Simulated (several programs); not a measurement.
## What each method gives for TiOSe (Janus 1T monolayer)

TiOSe (Janus 1T monolayer), relaxed with r2SCAN in the unnamed code, was computed with several methods. In-plane lattice: a = 3.225 Å, b = 3.225 Å, γ = 120.0°; thickness between the outer nuclei 2.46 Å. Around Ti lie 3 O at 2.00 Å and 3 Se at 2.55 Å; around O lie 3 Ti at 2.00 Å; around Se lie 3 Ti at 2.55 Å. These are computed values for a spin-unpolarised cell that may be hypothetical; none is a measurement.

```cif
data_structure
_symmetry_space_group_name_H-M 'P 1'
_symmetry_Int_Tables_number 1
_cell_length_a 3.2245
_cell_length_b 3.2245
_cell_length_c 29.7246
_cell_angle_alpha 90.000
_cell_angle_beta 90.000
_cell_angle_gamma 120.000
_cell_volume 267.66
loop_
_atom_site_label
_atom_site_type_symbol
_atom_site_fract_x
_atom_site_fract_y
_atom_site_fract_z
_atom_site_occupancy
Ti1 Ti 0.00000 0.00000 0.31408 1
O1 O 0.33333 0.66667 0.33859 1
Se1 Se 0.66667 0.33333 0.25567 1
```
The sheet repeats along a and b alone.

Gaps and times are for a single point on this cell. Times are rough, from shared hosts (Arm Neoverse V1; Intel Xeon Platinum 8259CL CPU @ 2.50GHz), and each method has its own mesh and cell size. A dagger marks a closed or tiny gap in a crystal that DFT finds insulating: a failure of the method or a wrong SCF state. PM6 (MOPAC), PM7 (MOPAC), GFN1-xTB (tblite), GFN2-xTB (tblite) treat a cluster of cells at its zone centre, which samples few k points: where these miss a band edge, the gap comes out too large for that reason alone. Gaps from k meshes are read at a limited set of points (mesh, symmetry points, PBE's band edges), so each method's own least gap may be somewhat smaller. xTB and the PM methods were fitted mostly to molecules, and can miss a solid's gap by electronvolts. Minimal bases can be far off for gaps. Times of the plane-wave rungs are withheld (a dash), since they come from other jobs, hosts and meshes; the meshes of hybrids and Hartree-Fock don't converge their gaps to the digits shown. GLLB-SC's gap includes the derivative discontinuity. d marks a direct gap, i an indirect one (no mark: not told apart), a dash a value that wasn't computed or didn't pass its checks.

```csv
method,kind,gap (eV),atoms computed,processor time
GFN1-xTB (tblite),tight binding,0.15†,cluster,–
GFN2-xTB (tblite),tight binding,0.03†,cluster,–
PM7 (MOPAC),semi-empirical,4.66,cluster,–
PM6 (MOPAC),semi-empirical,4.54,cluster,–
"light PBE (260 eV, its own mesh)",light plane-wave,0.18 i,3,4.4 s
PBE/single zeta (GPAW),small basis,0.20 i,3,–
PBE,semilocal,0.17 i,3,–
LDA,semilocal,0.12 i,3,–
r2SCAN,semilocal,0.31 i,3,–
GLLB-SC (GPAW),model potential,0.53,3,–
PBE+SOC,semilocal,0.12 i,3,–
HSE06,hybrid,0.82 i,3,–
PBE0,hybrid,1.49 i,3,–
Hartree-Fock,exact exchange,5.59 d,3,–
r2SCANh,hybrid,0.81 i,3,–
```

Against HSE06 (0.82 eV) and with closed or daggered gaps left aside, the nearest gap at the points sampled is that of r2SCANh (-0.01 eV) and the farthest that of Hartree-Fock (+4.76 eV). HSE06 is only a yardstick of convenience, and nearness to it can be luck.

Only the rows marked +SOC include spin-orbit coupling.
